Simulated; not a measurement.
**CdSe at a changed volume — field gradients at the nuclei**

The cell is an entry of the Crystallography Open Database (COD), relaxed with PBE at fixed cell and then changed (volume scaled by 0.98, ions relaxed).

```yaml
crystal:
  lattice:
    - [4.27015, 0.00000, 0.00000]
    - [-2.13507, 3.69806, 0.00000]
    - [0.00000, 0.00000, 6.96295]
  atoms:
    - { symbol: Cd, position: [0.33333, 0.66667, 0.00048] }
    - { symbol: Cd, position: [0.66667, 0.33333, 0.50048] }
    - { symbol: Se, position: [0.33333, 0.66667, 0.37631] }
    - { symbol: Se, position: [0.66667, 0.33333, 0.87631] }
```

Atoms are numbered from 1 in the order listed; like atoms form one site, named after its first atom.

Method: Kohn–Sham DFT, PBE, plane waves and PAW, scalar-relativistic, 420 eV cutoff, Γ-centred 12×12×6 k-points, Fermi–Dirac smearing 0.02 eV.

Conventions: |V_zz| ≥ |V_yy| ≥ |V_xx|, η = (V_xx − V_yy)/V_zz, C_Q = eQV_zz/h.

(1) Give the quadrupolar parameters of the distinct sites.

Answers

(1) 

```csv
site,atoms (order as listed),first shell,"V_xx, V_yy, V_zz (10²¹ V/m²)",η,C_Q (MHz)
Cd,"1, 2",4 Se at 2.61–2.62 Å,"-0.085, -0.085, 0.17",0.00,–
Se,"3, 4",4 Cd at 2.61–2.62 Å,"-0.075, -0.075, 0.15",0.00,–
```

An axis of threefold or higher order runs through Cd and Se, so V_zz lies along it and η is zero.

Cd, Se have no stable isotope with a ground-state quadrupole moment in the table, so no C_Q is given.

Without spin–orbit coupling (the program notes it for Cd) the gradients can shift by some per cent, and by up to a factor of two, as the program warns.

Run time: the run behind this (4 atoms in its input) took 35 s of wall time on one thread of Intel Xeon Platinum 8375C (Ice Lake), with a peak memory of 0.67 GiB. Command: `dft run input.yaml --threads 1 --pin off --max-ram 3072MiB --backend cpu --events-out ev --progress --plain --runs-dir out`. The host was shared, so the time is rough. The program was a development build.
